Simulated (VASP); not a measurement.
Runs of VASP 6.6.1 on TlB. Symmetry: F-43m, No. 216, cubic system. The conventional cell has a = 5.825 Å, b = 5.825 Å, c = 5.825 Å, α = 90.00°, β = 90.00°, γ = 90.00°. Around Tl (site symmetry -43m) lie 4 B at 2.52 Å. Around B (site symmetry -43m) lie 4 Tl at 2.52 Å. The cell was built by a generator and needn't be a form met in nature.

```csv
task,level,potentials or basis,cell,cutoff (eV),smearing,gap on the mesh (eV),pressure (GPa)
relaxation of cell and atoms,PBE,"VASP PAW PBE potentials, release 64 (Tl_d, B)",relaxed,600,gaussian 0.05 eV,none,-0.1
relaxation of the atoms,PBEsol,"VASP PAW PBE potentials, release 64 (Tl_d, B)",atoms relaxed,520,gaussian 0.05 eV,none,-8.8
density of states,PBEsol+D3,"VASP PAW PBE potentials, release 64 (Tl_d, B)","atoms moved at random, drawn with an rms of 0.1 Å",520,fermi-dirac 0.1 eV,none,-8.9
single point,PBE,"VASP PAW PBE potentials, release 64 (Tl_d, B)",as given,520,fermi-dirac 0.05 eV,none,-6.4
electrostatic potential,LDA,"VASP PAW LDA potentials, release 64 (Tl_d, B)",as given,520,gaussian 0.05 eV,none,(a)
```

Alike in all rows: no spin polarisation; k mesh 8 × 8 × 8.

Problem. Fill in the values left out.

Solution. (a) -10.2.

Caveats: the PAW data sets were made with another functional, which shifts forces and pressure a little (some runs); the relaxation stopped at its first step, so nothing moved (some runs); pairwise dispersion overbinds metals, which lowers pressure and volume (some runs).

A k mesh can miss the band edges, and the runs leave out spin-orbit coupling on Tl.

A gap of «none» marks a metal or a gap under the smearing width.

Run times: 5 timed runs behind this (inputs of 2 atoms) needed 19 s to 3.3 min of wall time each (median 36 s), on one MPI rank of Intel Xeon Platinum 8175M (Skylake/Cascade Lake). Among them: PBEsol relaxation, 25 s; PBE single point, 36 s; PBE cell relaxation, 2.1 min. Each time covers all that its run computed. The hosts were shared with other jobs, which can slow a run.
